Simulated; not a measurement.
All numbers below come from DFT PBE, scalar-relativistic, plane waves, PAW. Cutoff 420 eV, Γ-centred meshes of about 0.25 Å⁻¹ or finer for metals and 0.3 Å⁻¹ for insulators (2π included), Gaussian smearing. No spin polarisation.

These are static total energies at zero pressure.

Compare these two cells of Cd6Te, each relaxed at this level.

A.

```xyz
7
Lattice="5.3278 0.0000 0.0000 -2.6639 4.6140 0.0000 0.0000 0.0000 7.7860" Properties=species:S:1:pos:R:3 pbc="T T T"
Cd    1.7366    3.0078    2.4885
Cd    1.8547    0.0000    2.4885
Cd   -1.7366    3.0078    5.2974
Cd   -0.9274    1.6062    2.4885
Cd    3.4731    0.0000    5.2974
Cd    0.9274    1.6062    5.2974
Te    0.0000    0.0000    0.0000
```

B.

```xyz
7
Lattice="4.5014 0.0000 0.0000 0.0000 4.5014 0.0000 0.0000 0.0000 8.9411" Properties=species:S:1:pos:R:3 pbc="T T T"
Cd    0.0000    2.2507    6.6883
Cd    0.0000    0.0000    4.4705
Cd    2.2507    0.0000    6.6883
Cd    0.0000    2.2507    2.2528
Cd    2.2507    2.2507    4.4705
Cd    2.2507    0.0000    2.2528
Te    0.0000    0.0000    0.0000
```

Question: Which is lower in energy, and by how much?

Answer: B is lower, by 14 meV/atom. A has space group P-31m (No. 162), 27.3 Å³/atom and no gap on its mesh; B has space group P4/mmm (No. 123), 25.9 Å³/atom and no gap. Counting Cd atoms around Te (those within 1.25 times the shortest such distance or 1.15 times the sum of covalent radii), A has Te 6 and B has Te 8. The denser one is the lower, and pressure would at first widen the difference. In A, around Cd lie 4 Cd at 3.01 Å, 1 Te at 3.10 Å and 5 Cd at 3.21–3.37 Å; Te has 6 Cd at 3.10 Å. In B, Cd on a site of symmetry 2mm is surrounded by 8 Cd at 3.16–3.18 Å and 2 Te at 3.18 Å; around Cd on a site of symmetry 4/mmm lie 12 Cd at 3.16–3.18 Å; Te is surrounded by 8 Cd at 3.18 Å; 1 more site not described. Both come from trial cells of a structure search.

For metals, differences of a few meV/atom aren't resolved. Spin–orbit coupling, which can matter for Te, is left out. With atoms moved at random, B ended within 5 meV/atom of its own energy, in a cell of lower symmetry. Other cells relaxed within their symmetry can be saddle points.

Wall times, where recorded: PBE cell relaxation (2 runs, 7 atoms), 1.9 to 3.1 min each on one thread; PBE phonon run, 19 min on 3 threads. They ran on Intel Xeon Platinum 8175M (Skylake/Cascade Lake). Launch command of the longest: `dft run input.yaml --threads 3 --pin off --max-ram 7680MiB --backend cpu --events-out ev --progress --plain --runs-dir out`. Each time covers all that its run computed. The hosts were shared, and the program was a development build.
